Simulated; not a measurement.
## ZrHgSb₃S₃ polymorphs, one row open

All numbers below come from an electronic-structure code, DFT PBE, scalar-relativistic, plane waves, PAW. All cells share a 420 eV cutoff and Γ-centred k meshes spaced about 0.3 Å⁻¹ or finer (0.25 for metals, 2π included). No spin polarisation.

All energies are static (0 K, no zero-point motion). Rows are sorted by volume; energies count from the lowest form computed. Coordination counts S atoms around Hg, Sb and Zr (those within 1.25 times the shortest such distance or 1.15 times the sum of covalent radii; a plus sign parts nearer from farther groups; the shortest distance is added where it is long for a bond; a slash parts the counts of unlike sites).

```tsv
row	form	source	atoms	coordination	V (Å³/atom)	gap on mesh (eV)	ΔE (meV/atom)
1	C2/m	invented	8	Zr 2+2, Hg 2 from 3.1 Å, Sb 2/2+6 from 3.2 Å	25.0	0	120
2	Immm	invented	8	Zr 4, Hg 2+2 from 3.1 Å, Sb 5/12 from 4.0 Å	25.2	0	?
3	Cmm2	invented	8	Zr 2, Hg 2+2 from 3.2 Å, Sb 1/2	28.1	0	84
4	Pm	invented	8	Zr 2, Hg 2, Sb 1/2+1/3+1	28.2	0	8
5	R3m	invented	8	Zr 3, Hg 3 from 3.4 Å, Sb 1	48.8	0	0
```

The cell of row 2:

```cif
data_structure
_symmetry_space_group_name_H-M 'Immm'
_symmetry_Int_Tables_number 71
_cell_length_a 5.4887
_cell_length_b 6.1453
_cell_length_c 11.9700
_cell_angle_alpha 90.000
_cell_angle_beta 90.000
_cell_angle_gamma 90.000
_cell_volume 403.74
loop_
_atom_site_label
_atom_site_type_symbol
_atom_site_symmetry_multiplicity
_atom_site_Wyckoff_symbol
_atom_site_fract_x
_atom_site_fract_y
_atom_site_fract_z
_atom_site_occupancy
Zr1 Zr 2 b 0.50000 0.00000 0.00000 1
Hg1 Hg 2 d 0.00000 0.50000 0.00000 1
Sb1 Sb 4 i 0.00000 0.00000 0.75614 1
Sb2 Sb 2 c 0.50000 0.50000 0.00000 1
S1 S 4 j 0.00000 0.50000 0.71751 1
S2 S 2 a 0.00000 0.00000 0.00000 1
```

Problem. How far above the lowest form does the open row lie?

Solution. 17 meV/atom, which puts it above row 4 and below row 3. The shortest distance is 2.60 Å (Zr–S) in row 2 and 2.41 Å (Zr–S) in the lowest form (row 5). The lowest form (row 5) holds Sb–Sb units of three or more atoms (shortest 2.95 Å); in row 2 the shortest Sb–Sb distance is 3.07 Å, near bonding range too.

An observed structure of this formula, if there is one, may be missing.

The k mesh leaves some 4 meV/atom of noise in the energy of each metallic cell. Weakly bound directions are ill-defined at this level, which has no dispersion term (Cmm2), and this can change margins and order among such cells. Spin–orbit coupling, which can matter for Hg and Sb, is left out. In R3m, Pm, Immm, Cmm2, C2/m an odd number of electrons in the primitive cell allows no gap without spin; a larger cell or a magnetic state could open one. Cells relaxed within their symmetry can be saddle points. Some types were kept out of the candidates beforehand, so the set may lack a known form.

The open Immm cell lies only 17 meV/atom above R3m despite having roughly half its volume per atom, and energy does not follow density: Immm is far lower than the slightly denser C2/m and also lies below the looser Cmm2. Local bonding probably matters more than packing. Electropositive Zr binds sulfur strongly, while Hg, with its contracted and poorly available 6s pair, has only long contacts to sulfur in Immm. There the Sb2 site, which has no sulfur in bonding range, alternates with Hg along the a axis at a bonding distance, so Hg–Sb bonds probably make up for the weak Hg–S contacts.

The very open R3m cell is an unlikely ground state for a heavy-element chalcogenide. Missing dispersion attraction probably favours it over the compact forms, and modest pressure should act the other way. Pm, at 8 meV/atom, is therefore a serious competitor, and R3m is not secured as the ground state. Nor do these energies show that any of the forms would resist decomposition into binary sulfides and antimonides.

Run times: 10 of the runs behind this (inputs of 8 atoms; 2 unconverged or failed) lasted 2.2 to 11 min of wall time each (median 5.1 min), on one thread of Arm Neoverse V1. Launch command: `dft run input.yaml --threads 1 --pin off --max-ram 2560MiB --backend cpu --events-out ev --progress --plain --runs-dir out`. The hosts were shared, so the times are rough. The program was a development build.
